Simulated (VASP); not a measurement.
# Li₂: screened Coulomb integrals of an active space by constrained RPA, by bond length

Li₂, molecule in box, 2 atoms in the cell. PBE, constrained RPA for the effective Coulomb interaction; PAW potentials Li_GW (PBE set).

| Bond length | Empty bands asked for | Screened Coulomb integral, mean over all pairs of target states (eV) | Bare Coulomb integral, mean over all pairs (eV) | Screened exchange between different states, mean (eV) | Bare exchange between different states, mean (eV) | Time (s) |
|---|---|---|---|---|---|---|
| 2.406 Å, 0.90 times the bond of the free molecule (measured, or relaxed with PBE0-D4) | 200 | 4.92 | 5.84 | 0.68 | 0.78 | 47 |
| 2.539 Å, 0.95 times the bond of the free molecule (measured, or relaxed with PBE0-D4) | 203 | 4.87 | 5.77 | 0.71 | 0.80 | 45 |
| 2.673 Å, 1.00 times the bond of the free molecule (measured, or relaxed with PBE0-D4) | 205 | 4.82 | 5.71 | 0.73 | 0.83 | 50 |
| 2.807 Å, 1.05 times the bond of the free molecule (measured, or relaxed with PBE0-D4) | 208 | 4.77 | 5.64 | 0.76 | 0.87 | 43 |
| 2.940 Å, 1.10 times the bond of the free molecule (measured, or relaxed with PBE0-D4) | 210 | 4.72 | 5.58 | 0.79 | 0.91 | 44 |
| 3.207 Å, 1.20 times the bond of the free molecule (measured, or relaxed with PBE0-D4) | 215 | 4.63 | 5.45 | 0.87 | 0.99 | 46 |
| 3.475 Å, 1.30 times the bond of the free molecule (measured, or relaxed with PBE0-D4) | 220 | 4.54 | 5.34 | 0.95 | 1.08 | 47 |

## Input of the first row

INCAR.step1:
```
ENCUT = 350
PREC = Accurate
ISMEAR = -1
SIGMA = 0.02
LASPH = True
EDIFF = 1E-7
GGA = PE
ALGO = Normal
NELM = 150
LWAVE = True
LCHARG = False
```

INCAR.step2, as INCAR.step1 but for:
```
- NELM = 150
+ NELM = 40
+ NELMIN = 12
+ NBANDS = 201
+ LOPTICS = True
```

INCAR.step3:
```
ENCUT = 350
PREC = Accurate
ISMEAR = -1
SIGMA = 0.02
LASPH = True
GGA = PE
ALGO = CRPA
NBANDS = 204
ENCUTGW = 80
PRECFOCK = Fast
LOCALIZED_BASIS = BLOCH
LWAVE = False
LCHARG = False
NCRPA_BANDS = 1 2
NTARGET_STATES = 1 2
```

KPOINTS:
```
k-points
0
Gamma
  1 1 1
```

POSCAR:
```
Li
1.0
    8.0000000000      0.0000000000      0.0000000000
    0.0000000000      8.0000000000      0.0000000000
    0.0000000000      0.0000000000     10.4100000000
Li
2
Direct
    0.5000000000      0.5000000000      0.3844567700
    0.5000000000      0.5000000000      0.6155432300
```

Commands (each step's output is kept before the next begins):
```
cat potpaw_PBE.64/Li_GW/POTCAR > POTCAR
cp INCAR.step1 INCAR
mpirun -np 4 vasp_std > vasp.out
cp INCAR.step2 INCAR
mpirun -np 4 vasp_std > vasp.out
cp INCAR.step3 INCAR
mpirun -np 4 vasp_std > vasp.out
```

VASP 6.6.1 took 47 s on 4 cores (Intel Xeon Platinum 8259CL @ 2.50GHz (Skylake/Cascade Lake)), a shared host.
